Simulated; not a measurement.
# BaGaSnH: the cost of one run

Program: an electronic-structure code, driven from Python. Level of theory: DFT LDA, plane waves, PAW. These are calculated values, not measurements.

**1. The structure**

The structure is trigonal, space group P3m1 (No. 156). Conventional cell: a = 4.591 Å, b = 4.591 Å, c = 5.426 Å, α = 90.00°, β = 90.00°, γ = 120.00°. Ba (site symmetry 3m) has 3 H at 2.70 Å as nearest neighbours. Ga (site symmetry 3m) has 1 H at 1.74 Å as nearest neighbours. Sn (site symmetry 3m) is surrounded by 3 Ga at 2.74 Å. H (site symmetry 3m) has 1 Ga at 1.74 Å as nearest neighbours.

POSCAR, read by the script:

```text
BaGaSnH
1.0
   4.59140000    0.00000000    0.00000000
  -2.29570000    3.97626904    0.00000000
   0.00000000    0.00000000    5.42570000
Ba Ga Sn H
1 1 1 1
Direct
   0.33333333    0.66666667    0.00000000
   0.00000000    0.00000000    0.58770000
   0.66666667    0.33333333    0.45940000
   0.00000000    0.00000000    0.90920000
```

**2. The script**

bagasnh_ecut.py reads:

```python
"""Convergence of BaGaSnH with the plane-wave cutoff."""

import warnings

import dft
from ase.io import read
import matplotlib.pyplot as plt

warnings.simplefilter("ignore", dft.DeckWarning)

atoms = read("POSCAR", format="vasp")
bagasnh = dft.Crystal.from_ase(atoms)

calculation = (
    bagasnh.calculation()
    .functional(dft.Functional.LDA)
    .kpoints(mesh=(6, 6, 4))
    .occupations("fermi_dirac", width=0.1)
)

rows = []
for value in [250, 325, 400, 475]:
    data = calculation.basis(value).run(threads=1, backend="cpu").report
    rows.append((value, data["free_energy_ev"] / len(data["lattice"]["sites"]), data["n_iterations"], data["n_pw"]))

print(" cutoff (eV)   F/atom (eV)    iterations   plane waves")
for row in rows:
    print(f"{str(row[0]):>12s}  {row[1]:12.5f}  {row[2]:12d}  {row[3]:12d}")

# the last row is the reference
for row in rows[:-1]:
    shift = 1000 * (row[1] - rows[-1][1])
    print(f"{row[0]}: {shift:+.2f} meV/atom" + ("  (within 2 meV)" if abs(shift) < 2 else ""))
plt.figure(figsize=(4.5, 3))
plt.plot([str(row[0]) for row in rows], [1000 * (row[1] - rows[-1][1]) for row in rows], "o-")
plt.xlabel("cutoff (eV)")
plt.ylabel("F - F(last) (meV/atom)")
plt.tight_layout()
plt.savefig("ecut.png", dpi=100)
```

**3. What the engine is handed**

The engine receives this input (first run):

```yaml
crystal:
  lattice:
    - [4.5914, 0.0, 0.0]
    - [-2.2957, 3.97626904, 0.0]
    - [0.0, 0.0, 5.4257]
  atoms:
    - { symbol: Ba, position: [0.33333333, 0.66666667, 0.0] }
    - { symbol: Ga, position: [0.0, 0.0, 0.5877] }
    - { symbol: Sn, position: [0.66666667, 0.33333333, 0.4593999999999999] }
    - { symbol: H, position: [0.0, 0.0, 0.9092] }
basis:
  ecutwfc: 250.0
kpoints:
  mp_grid:
    grid: [6, 6, 4]
hamiltonian:
  xc: lda
scf:
  occupations:
    method: fermi_dirac
    width: 0.1
```

**4. Running it**

On the command line:

```bash
> python bagasnh_ecut.py
```

Q: Estimate wall time and peak memory on 1 thread of Arm Neoverse V1, shared host.

About 21 s, with a peak of 0.53 GiB.
